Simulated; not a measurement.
A crystal relaxed with r2SCAN in a plane-wave code has space group Cm (No. 8) and a = 13.954 Å, b = 3.467 Å, c = 8.585 Å, β = 100.5°.

```csv
atom,site,x,y,z
Y,2a,0.1347,0.5000,0.4867
Y,2a,0.3642,0.0000,0.5117
Y,2a,0.0338,0.0000,0.8131
Y,2a,0.1912,0.5000,0.1375
Y,2a,0.3112,0.0000,0.8650
Xx,2a,0.4693,0.5000,0.1846
O,2a,0.1258,0.0000,0.2809
O,2a,0.3282,0.5000,0.0351
O,2a,0.2898,0.5000,0.3804
O,2a,0.4676,0.0000,0.3358
O,2a,0.0278,0.5000,0.6540
O,2a,0.0018,0.5000,0.0008
O,2a,0.1761,0.0000,0.9698
O,2a,0.2057,0.0000,0.6251
O,2a,0.3729,0.5000,0.7194
```

r2SCAN gives an indirect gap of 4.45 eV, from Γ to Y₂; the least direct gap is 4.65 eV at Y₂–Γ (0.20 of the way from Y₂). HSE06 gives an indirect gap of 5.56 eV, from Γ to Y₂; the least direct gap is 5.81 eV at Y₂–Γ (0.20 of the way from Y₂). Meshes: r2SCAN 8×8×4, HSE06 4×4×2. r2SCAN's ε∞ is 3.9, 4.1 and 4.1 along x, y and z.

**Question.** Which element is Xx?
A. Lu
B. La
C. Sc

**Answer.** A. Xx is Lu: a 15-atom cell of Y5LuO9 built on the B-type structure (relaxed group Cm). Y is surrounded by 7 O at 2.23–2.50 Å; Y is surrounded by 7 O at 2.22–2.57 Å; Y is surrounded by 6 O at 2.18–2.46 Å; Y is surrounded by 7 O at 2.24–2.69 Å; Y is surrounded by 7 O at 2.23–2.70 Å; Lu is surrounded by 6 O at 2.14–2.44 Å; O is surrounded by 1 Lu at 2.19 Å and 4 Y at 2.40–2.46 Å; O is surrounded by 1 Lu at 2.14 Å and 3 Y at 2.25 Å (further sites aren't listed).

No spin polarisation. The prototype was imposed, so other structures may be more stable.

Spin-orbit coupling is left out.

The meshes of the hybrids are coarse, so their gaps aren't converged to the digits shown.

For a response run the program warns that the ground state's bands aren't all converged, so ε∞ carries an extra error.

Time and hardware: 7 timed runs behind this (inputs of 15 atoms) took 24 s to 4.3 min of wall time each (median 58 s), on one NVIDIA H100 GPU, with 2 threads of AMD EPYC 7R13 (Zen 3). Of these: r2SCAN single point, 24 s; r2SCAN relaxation, 58 s; HSE06 single point, 1.8 min. Each time covers all that its run computed. The hosts were shared with other jobs. The program was a development build.
